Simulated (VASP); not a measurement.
Mg2ZnO3:

```
Mg Zn O
1.0
     3.50449    0.00000    0.00000
    -1.75225    3.03498    0.00000
     0.00000    0.00000    7.54608
Mg Zn O
2 1 3
Cartesian
  0.0000 2.0233 1.8283
  0.0000 2.0233 5.7177
  0.0000 0.0000 0.0000
  0.0000 0.0000 3.7730
  1.7522 1.0117 0.0000
  1.7522 1.0117 3.7730
```

The cell was built by a generator and needn't be a form met in nature.

| Property | Result |
| --- | --- |
| Program | VASP 6.6.1 |
| Task | relaxation of cell and atoms |
| Functional | PBE |
| Potentials or basis | VASP PAW PBE potentials, release 64 (Mg, Zn, O) |
| Cutoff | 520 eV |
| k mesh | 5 × 5 × 2 |
| Occupations | gaussian, width 0.15 eV |
| Spin | no spin polarisation |

At the start: pressure 1.4 GPa; volume 13.38 Å³/atom.

How do energy, volume and symmetry change on relaxing?

Over 16 steps the energy falls by 513.4 meV/atom and the volume is 12.64 Å³/atom (-5.5 %); space group P-6m2 (No. 187, to 0.05 Å).

Step by step:
| step | energy change (eV) | largest force (eV/Å) | pressure (GPa) | volume (Å³) |
| --- | --- | --- | --- | --- |
| 1 | 0.0000 | 2.8807 | 1.42 | 80.26 |
| 2 | -1.1616 | 2.6831 | -4.15 | 81.51 |
| 3 | -2.0212 | 1.5404 | -12.47 | 83.47 |
| 4 | -2.3001 | 1.8738 | -9.58 | 82.79 |
| 5 | -2.4595 | 0.4248 | -11.85 | 83.28 |
| 6 | -2.4828 | 0.9914 | -11.59 | 83.14 |
| 7 | -2.8233 | 1.3122 | -2.04 | 73.19 |
| 8 | -2.8779 | 0.4321 | -5.01 | 75.65 |
| 9 | -3.0311 | 0.3446 | 1.14 | 72.11 |
| 10 | -3.0321 | 0.2935 | 0.64 | 72.37 |
| 11 | -3.0438 | 0.2408 | 0.50 | 72.70 |
| 12 | -3.0678 | 0.0835 | 0.42 | 73.66 |
| 13 | -3.0732 | 0.2865 | 1.05 | 75.52 |
| 14 | -3.0769 | 0.1783 | 0.60 | 74.97 |
| 15 | -3.0783 | 0.1280 | -0.69 | 76.47 |
| 16 | -3.0805 | 0.0033 | -0.02 | 75.83 |

Final structure:
```
Mg Zn O
1.0
     3.59333    0.00000    0.00000
    -1.79666    3.11191    0.00000
     0.00000    0.00000    6.78131
Mg Zn O
2 1 3
Direct
  0.33333 0.66667 0.32306
  0.33333 0.66667 0.67694
  0.00000 0.00000 0.00000
  0.00000 0.00000 0.50000
  0.66667 0.33333 0.00000
  0.66667 0.33333 0.50000
```

Caveat: the k mesh is coarse (spacing up to 0.42 Å⁻¹), so the values aren't converged.

Cost: the PBE cell relaxation behind this (6 atoms in its input) needed 2.3 min of wall time on one MPI rank of Intel Xeon Platinum 8259CL (Skylake/Cascade Lake). The command was `mpirun -np 1 vasp_std > vasp.out`. The host was shared, so the time is rough.
